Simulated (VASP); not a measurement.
# Settings for BN: electric field gradients

BN, P6_3mc (no. 186), 4 atoms in the cell. PBEsol, electric field gradients; PAW potentials N_GW, B_GW (PBE set). VASP 6.6.1.

Wanted: Vzz within 0.2 V/Å²; asymmetry within 0.03.

POSCAR:
```
BN
1.0
    2.5539396017      0.0000000000      0.0000000000
   -1.2769698009      2.2117765748      0.0000000000
    0.0000000000      0.0000000000      4.2268550000
N B
2 2
Direct
    0.3333333333      0.6666666667      0.1252760000
    0.6666666667      0.3333333333      0.6252760000
    0.3333333333      0.6666666667      0.4997240000
    0.6666666667      0.3333333333      0.9997240000
```

The series start from ENCUT (eV): 650; k mesh: 9 × 9 × 5; EDIFF (eV): 1e-7; LREAL: no. Each series keeps the choices made before it, and each single choice may use up half of a tolerance.

## ENCUT (eV)

| ENCUT (eV) | Vzz, largest deviation (V/Å²) | Asymmetry, largest deviation | SCF iterations | Time (s) |
|---|---|---|---|---|
| 450 | 0.00 | 0.003 | 13 | 2.8 |
| 550 | 0.03 | 0.001 | 13 | 3.2 |
| 650 | 0.02 | 0.000 | 13 | 3.8 |
| 750 | 0.00 | 0.000 | 13 | 4.2 |
| 850 | 0.00 | 0.000 | 13 | 4.6 |
| 1050 (reference) | 0.00 | 0.000 | 13 | 8.4 |

Chosen: 450, the loosest value from which every tighter one stays within half of the tolerance.

## k mesh

| k mesh | Vzz, largest deviation (V/Å²) | Asymmetry, largest deviation | SCF iterations |
|---|---|---|---|
| 3 × 3 × 2 | 7.46 | 0.002 | 13 |
| 5 × 5 × 3 | 0.52 | 0.000 | 13 |
| 6 × 6 × 3 | 0.12 | 0.000 | 13 |
| 8 × 8 × 4 | 0.02 | 0.000 | 13 |
| 9 × 9 × 5 | 0.00 | 0.000 | 13 |
| 11 × 11 × 6 | 0.00 | 0.000 | 13 |
| 14 × 14 × 8 (reference) | 0.00 | 0.000 | 13 |

Chosen: 8 × 8 × 4.

## EDIFF (eV)

| EDIFF (eV) | Vzz, largest deviation (V/Å²) | Asymmetry, largest deviation | SCF iterations | Time (s) |
|---|---|---|---|---|
| 0.0001 | 0.01 | 0.000 | 10 | 2.1 |
| 1e-5 | 0.00 | 0.000 | 11 | 2.5 |
| 1e-6 | 0.00 | 0.000 | 13 | 2.7 |
| 1e-7 | 0.00 | 0.000 | 13 | 2.7 |
| 1e-8 (reference) | 0.00 | 0.000 | 14 | 2.7 |

Chosen: 0.0001.

## LREAL

| LREAL | Vzz, largest deviation (V/Å²) | Asymmetry, largest deviation | SCF iterations | Time (s) |
|---|---|---|---|---|
| no | 0.00 | 0.000 | 10 | 2.1 |
| Auto | 0.00 | 0.000 | 10 | 3.0 |

Chosen: no; no other choice that stays within half of the tolerance saves 30 % of the time.

## All choices together

| Input | Vzz, largest deviation (V/Å²) | Asymmetry, largest deviation |
|---|---|---|
| defaults, on a 8 × 8 × 4 mesh (naive) | 0.14 | 0.004 |
| chosen settings | 0.01 | 0.003 |
| reference settings throughout | 0.00 | 0.000 |

The tolerance is met.

Values of the reference run: Vzz: 4.709, 4.709, 0.861, 0.861 V/A^2; Asymmetry: 0, 0, 0, 0.

## The input

INCAR:
```
GGA = PS
PREC = Accurate
ENCUT = 450
EDIFF = 1E-4
LREAL = False
LASPH = True
ALGO = Normal
NELM = 120
LWAVE = False
LCHARG = False
ISMEAR = 0
SIGMA = 0.02
LEFG = True
QUAD_EFG = 20.44 40.59
KPAR = 4
```

KPOINTS:
```
Automatic mesh
0
Gamma
  8 8 4
  0 0 0
```

Commands:
```
cat potpaw_PBE.64/N_GW/POTCAR potpaw_PBE.64/B_GW/POTCAR > POTCAR
mpirun -np 4 vasp_std > vasp.out
```

The naive input happens to agree within the tolerance here, in 1.4 s.

The chosen input took VASP 6.6.1 2.1 s on 4 cores (Intel Xeon Platinum 8488C (Sapphire Rapids)), a shared host.
